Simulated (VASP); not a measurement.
Wanted: the native input for a VASP 6.6.1 run.

```
Task                   : single point
Functional             : PBE
Potentials or basis    : VASP PAW PBE potentials, release 64 (Sc_sv, Bi_d)
Cutoff                 : 520 eV
k mesh                 : 4 × 4 × 4
Occupations            : methfessel-paxton, width 0.5 eV
Spin                   : no spin polarisation
Dipole correction      : no
Further INCAR settings : ALGO = Fast; EDIFF = 1e-07; NBANDS = 20
```

The structure of ScBi lies in POSCAR:

```
ScBi
1.0
    0.0000000000      3.3517775045      3.3517775045
    3.3517775045      0.0000000000      3.3517775045
    3.3517775045      3.3517775045      0.0000000000
Sc Bi
1 1
Direct
    0.0000000000      0.0000000000      0.0000000000
    0.2500000000      0.2500000000      0.2500000000
```

The cell was built by a generator and needn't be a form met in nature.

These files were run (other wordings do the same):

INCAR

```
  PREC = Accurate
  ENCUT = 520
  EDIFF = 1E-7
  ISMEAR = 1
  SIGMA = 0.5
  LREAL = F
  LASPH = T
  NELM = 100
  ALGO = Fast
  ISIF = 2
  LWAVE = F
  LCHARG = F
  GGA = PE
  NBANDS = 20
```

KPOINTS

```
Automatic mesh
0
Gamma
  4 4 4
```

Potentials or basis: VASP PAW PBE potentials, release 64 (Sc_sv, Bi_d).

Run with:

```console
$ cat potpaw_PBE.64/Sc_sv/POTCAR potpaw_PBE.64/Bi_d/POTCAR > POTCAR
$ mpirun -np 1 vasp_std > vasp.out
```

It gave:

```yaml
Pressure: 0.5 GPa
Band_gap_on_the_k_mesh: 1.35 eV, direct
```

Caveat: spin-orbit coupling is left out, which as a rule narrows the gap of such compounds by several tenths of an eV.

Run time: 11 s on 1 thread of Intel(R) Xeon(R) 6975P-C (Granite Rapids), with other jobs on the host, peak memory 0.2 GiB.
